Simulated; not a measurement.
Theory: DFT PBE, scalar-relativistic, plane waves, PAW. Settings: cutoff 420 eV, Γ-centred meshes spaced at most about 0.3 Å⁻¹, and about 0.25 Å⁻¹ or finer for metals (2π included), Gaussian smearing. No spin polarisation.

These are static total energies at zero pressure.

Question: Which of these relaxed structures of Ge3SbSe is the lowest in energy?
A.

```xyz
5
Lattice="5.1574 0.0000 0.0000 0.0000 5.1574 0.0000 0.0000 0.0000 5.1574" Properties=species:S:1:pos:R:3 pbc="T T T"
Ge    2.5787    0.0000    0.0000
Ge    0.0000    2.5787    0.0000
Ge    0.0000    0.0000    2.5787
Sb    2.5787    2.5787    2.5787
Se    0.0000    0.0000    0.0000
```

B.

```xyz
5
Lattice="4.7679 0.0000 0.0000 0.0000 4.7679 0.0000 0.0000 0.0000 5.9186" Properties=species:S:1:pos:R:3 pbc="T T T"
Ge    0.0000    2.3840    3.5904
Ge    0.0000    0.0000    1.8594
Ge    2.3840    0.0000    3.5904
Sb    2.3840    2.3840    1.9095
Se    0.0000    0.0000    5.2451
```

Answer: B. The other, A, lies 0.33 eV/atom higher. Forms: B P4mm; A antiperovskite type, Pm-3m. Counting Ge or Sb atoms around Se (for each partner element, those within 1.25 times its shortest distance or 1.15 times the sum of covalent radii, where it is the nearest in units of that sum or under 1.3; a plus sign parts groups by distance over the sum of covalent radii): B has Se 1+4; A has Se 6. Both come from invented guesses. Even the lowest of the cells shown lies +0.26 eV/atom against the elements.

Spin–orbit coupling, which can matter for Sb, is left out. Cells relaxed within their symmetry can be saddle points. Some structure types and database cells were kept out of the candidates from the start, so a known form may be missing.
